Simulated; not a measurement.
**What a trial cell of BaZr₂O₃ relaxes into**

Computed with DFT PBE, scalar-relativistic, plane waves, PAW. Cutoff 420 eV, Gaussian smearing, Γ-centred meshes. Cell and atoms relax first on a coarse mesh, the cell is then made exact in the group found at 0.06 to 0.08 Å, and last on a converged mesh; the steps can't lower the symmetry of their start. No spin polarisation.

The guess for BaZr₂O₃ was made by a generator: species swapped into a database cell of SrCu2O3 (Cmmm, No. 65), with Ba on the Sr sites and Zr on the Cu sites. The dimensions are guesses.

```
Ba Zr O
1.0
     2.07907   -6.05765    0.00000
     2.07907    6.05765    0.00000
     0.00000    0.00000    3.70880
Ba Zr O
1 2 3
Direct
  0.00000 0.00000 0.50000
  0.66522 0.33478 0.00000
  0.33478 0.66522 0.00000
  0.17026 0.82974 0.00000
  0.82974 0.17026 0.00000
  0.50000 0.50000 0.00000
```

The zero of energy is the elements' standard structures at the same level (O₂ as a molecule); no fitted shifts are applied.

Task: Describe the relaxed structure.

Result: The symmetry stays Cmmm (No. 65). The volume per atom grows by 11.1 %, from 15.6 to 17.3 Å³. The shortest distance goes from 1.99 Å (Zr–O) to 2.13 Å (Zr–O). Conventional cell: a = 4.332 Å, b = 12.925 Å, c = 3.709 Å. Around Ba lie 8 O at 2.85 Å and 8 Zr at 3.56 Å; Zr is surrounded by 4 O at 2.13–2.18 Å, 2 Zr at 3.09 Å and 4 Ba at 3.56 Å; around O on a site of symmetry m2m lie 3 Zr at 2.17–2.18 Å and 2 Ba at 2.85 Å; O on a site of symmetry mmm has 2 Zr at 2.13 Å and 4 Ba at 2.85 Å.

```yaml
crystal:
  lattice:
    - [2.16576, -6.46275, 0.00000]
    - [2.16576, 6.46275, 0.00000]
    - [0.00000, 0.00000, 3.70879]
  atoms:
    - { symbol: Ba, position: [0.00000, 0.00000, 0.50000] }
    - { symbol: Zr, position: [0.66468, 0.33532, 0.00000] }
    - { symbol: Zr, position: [0.33532, 0.66468, 0.00000] }
    - { symbol: O, position: [0.16698, 0.83302, 0.00000] }
    - { symbol: O, position: [0.83302, 0.16698, 0.00000] }
    - { symbol: O, position: [0.50000, 0.50000, 0.00000] }
```

Task: Give its energy and gap.

Result: The energy over the elements is −2.46 eV/atom and the gap on the 8×8×8 mesh of the 6-atom cell is 0 eV (a metal).

The last run used Gaussian smearing of 0.10 eV. A later test with randomly moved atoms led to a structure 25 meV/atom lower, so this end is a saddle point or a shallow minimum. Another cell of the same search, in Cmcm, lies 25 meV/atom lower, so this cell isn't the stable form at this level.

Wall time of the runs, where recorded: PBE single point (6 atoms), 20 s on one thread; PBE cell relaxation (4 runs, 6 to 12 atoms), 14 s to 3 min each on 1 to 4 threads. They ran on Arm Neoverse V2. Launch command of the longest: `dft run input.yaml --threads 1 --pin off --max-ram 2560MiB --backend cpu --events-out ev --progress --plain --runs-dir out`. Each time covers all that its run computed. The hosts were shared, and the program was a development build.
